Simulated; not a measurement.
An input:

```yaml
crystal:
  lattice:
    - [-1.9823417747, 1.6317122832, 1.4608465017]
    - [1.6317122832, -1.9823417747, 1.4608465017]
    - [3.7042217874, 3.7042217874, -2.1030250577]
  atoms:
    - { symbol: Li, position: [0.9575235877, 0.0424764123, 1.0] }
    - { symbol: Li, position: [0.7924764123, 0.2075235877, 0.5] }
hamiltonian:
  xc: lda
  pseudopotentials:
    kind: paw
    paw:
      Li: "pseudopotentials/Li.paw"
basis:
  ecutwfc: 420
  fft_grid_basis: typed
kpoints:
  mp_grid: { grid: [15, 15, 7], shift: [0, 0, 0] }
magnetization:
  spin_polarized: false
scf:
  occupations: { method: fermi_dirac, width: 0.1 }
  lower_state_search: "off"
output:
  stress: true
  write_density: true
  write_potential: true
  elf: true
  volumetric_format: npy
```

and its output:

```
Warning: the record states the generating functional pbe (its physics header spells it `PBE`), which answers neither for hamiltonian.xc's functional nor for the lda family's — results may be inconsistent (PPs are generated against a specific XC)
Engine: dft, aarch64-unknown-linux-gnu
Pseudopotentials: kind: paw
Pseudopotential: Li, paw, valence charge 3, recommended cutoff 420 eV (normal) 
Functional definition: SPW92
  exchange = slater_x
  correlation = pw_c
Crystal: 2 atoms, lattice volume = 36.449 Å³
Basis set: ecut = 420 eV, 701 PW (Γ)
Bands: 7, of which v1, the nominal top of the filled ones, is band 3 counted from 1 (2 counted from 0)
Symmetry: 4 space group operations
Space group: C2/c (ITA 15), of the structure as read, at distance tolerance 3.3e-5 Å
k-points: 424 of 1575
Non-local potential: Li, projectors of the file, l = 0: 3, l = 1: 2, l = 2: 1
PAW form: soft (Blöchl's): semilocal exchange-correlation on the pseudo side does not see the compensation charge
PAW one-centre angular grid: Li, 110 points (default); XC on 64 Gauss nodes
Initial density: superposition of atomic densities (neutral atoms: chi_scale 0, normalization atom), corrected by the library's trained network
Initial wavefunctions: pseudopotential atomic-orbital guess
Functional: x = slater, c = lda
SCF iter   1: F=—  HF=-403.304287 eV  |F-HF|=—  |Δ(HF+E_count)|=         —  Δρ=4.73e-3  dr2=2.20e-3  ethr=1.77e-3  ⟨swp⟩=3.4  Hψ=20255  notcnv=0
SCF iter   2: F=—  HF=-403.296751 eV  |F-HF|=—  |Δ(HF+E_count)|=   7.54e-3  Δρ=2.11e-3  dr2=4.58e-4  ethr=3.67e-5  ⟨swp⟩=2.3  Hψ=7623  notcnv=0
SCF iter   3: F=—  HF=-403.295410 eV  |F-HF|=—  |Δ(HF+E_count)|=   1.34e-3  Δρ=1.51e-4  dr2=3.53e-6  ethr=7.63e-6  ⟨swp⟩=2.0  Hψ=4263  notcnv=0
SCF iter   4: F=—  HF=-403.295414 eV  |F-HF|=—  |Δ(HF+E_count)|=   4.56e-6  Δρ=5.28e-6  dr2=7.48e-9  ethr=5.88e-8  ⟨swp⟩=1.8  Hψ=3436  notcnv=0
iter 5 did not close the SCF: its close was put off for the readings that it lacked (scf_convergence_deferred on its scf_iter line)
SCF iter   5: F=-403.295415 eV  HF=-403.295415 eV  |F-HF|=3.87e-12  |Δ(HF+E_count)|=   8.61e-9  Δρ=1.77e-7  dr2=1.15e-11  ethr=1.25e-10  ⟨swp⟩=1.9  Hψ=3489  notcnv=0
SCF iter   6: F=-403.295415 eV  HF=-403.295415 eV  |F-HF|=1.14e-13  |Δ(HF+E_count)|=  3.98e-13  Δρ=9.72e-9  dr2=2.71e-14  ethr=1.00e-12  ⟨swp⟩=3.0  Hψ=9918  notcnv=0
SCF 1 converged in 6 iterations: F = -403.295415 eV  dr2 = 2.71e-14
SCF converged after 6 iterations
Free energy (F): -403.295415 eV
Harris-Foulkes:  -403.295415 eV  (|F-HF|=1.14e-13)
Internal energy: -403.262546 eV  (E = F + TS)
E sigma→0 (E₀):  -403.278980 eV
Entropy (-TS):   -0.032869 eV (-16.434 meV/atom)
Fermi energy:    1.239927 eV
--- Per-component energies (eV) ---
  E_band       = -176.906240
  E_kinetic    = 43.106088
  E_local      = -256.956770  (includes V_loc(G=0)·N_el)
  E_nonlocal   = -66.081447
  E_hartree    = 75.893642
  E_xc         = -20.033258
  E_vxc        = -26.106583  (∫ρ·V_xc dr)
  E_paw        = -36.958483  (= ΣΔE_a)
  E_vpaw       = -22.654839  (= ΣTr[D̂ρ^β])
  E_aug_tail   = 0.000027  (compensation charges beyond the density's cutoff)
  E_ewald      = -142.232345
  E_smearing   = -0.032869  (= −TS)
  E_closure    = -0.000000  (closes the sum)
  Σ components = -403.295415   (vs F -403.295415, Δ=0.00e0)
--- Stress (GPa, compression-positive) ---
        0.714757       0.111058       0.016123
        0.111058       0.714757       0.016123
        0.016123       0.016123       0.568817
  P = ⅓ Tr σ = 0.6661 GPa (6.661 kbar)
--- Band table (eV; the first three rows and the last of 424) ---
  k-point 0: bands = ["-44.1813", "-44.1504", "-2.3802", "1.1937", "4.5966", "14.3591", "14.4467"]
  k-point 1: bands = ["-44.1797", "-44.1519", "-2.2872", "0.7389", "5.2875", "14.4546", "14.5410"]
  k-point 2: bands = ["-44.1755", "-44.1562", "-2.0080", "-0.1016", "6.8306", "13.3141", "14.7278"]
  k-point 423: bands = ["-44.1471", "-44.1448", "1.6355", "2.0475", "5.1771", "5.4614", "11.2013"]
```

Cost: the run behind this (2 atoms in its input) needed 3.4 s of wall time on 2 threads (processor not recorded). The program was a development build.
